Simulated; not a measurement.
FeCo3 (P-6m2) at 2 levels of theory

One geometry, relaxed with PBE; plane waves with PAW potentials, scalar-relativistic. Collinear spin, ending at 7.2 μB a primitive cell. Gaps are the least over mesh and band path; pressure is positive in compression.

```cif
data_structure
_symmetry_space_group_name_H-M 'P 1'
_symmetry_Int_Tables_number 1
_cell_length_a 2.4964
_cell_length_b 2.4964
_cell_length_c 8.2174
_cell_angle_alpha 90.000
_cell_angle_beta 90.000
_cell_angle_gamma 120.000
_cell_volume 44.35
loop_
_atom_site_label
_atom_site_type_symbol
_atom_site_fract_x
_atom_site_fract_y
_atom_site_fract_z
_atom_site_occupancy
Fe1 Fe 0.66667 0.33333 0.00000 1
Co1 Co 0.33333 0.66667 0.74440 1
Co2 Co 0.33333 0.66667 0.25560 1
Co3 Co 0.66667 0.33333 0.50000 1
```

```csv
level,cutoff (eV),k mesh,gap (eV),pressure (GPa),largest moment (μB)
PBE,420,24×24×6,0,0.0,2.43
```

Q: What comes out on the same cell with r2SCAN?

A:
```csv
level,cutoff (eV),k mesh,gap (eV),pressure (GPa),largest moment (μB)
r2SCAN,500,24×24×6,0,-1.6,2.83
```

The state reached may not be the lowest one.

It was reached by relaxing an invented guess, and it needn't be the stable form of this composition.

Time and hardware: 3 of the runs behind this (inputs of 4 atoms) took 31 s to 2 min of wall time each, on 4 threads of Intel Xeon 6975P-C (Granite Rapids). For example: PBE cell relaxation, 1.7 min; r2SCAN single point, 2 min. Each time covers all that its run computed. The hosts were shared, and the program was a development build.
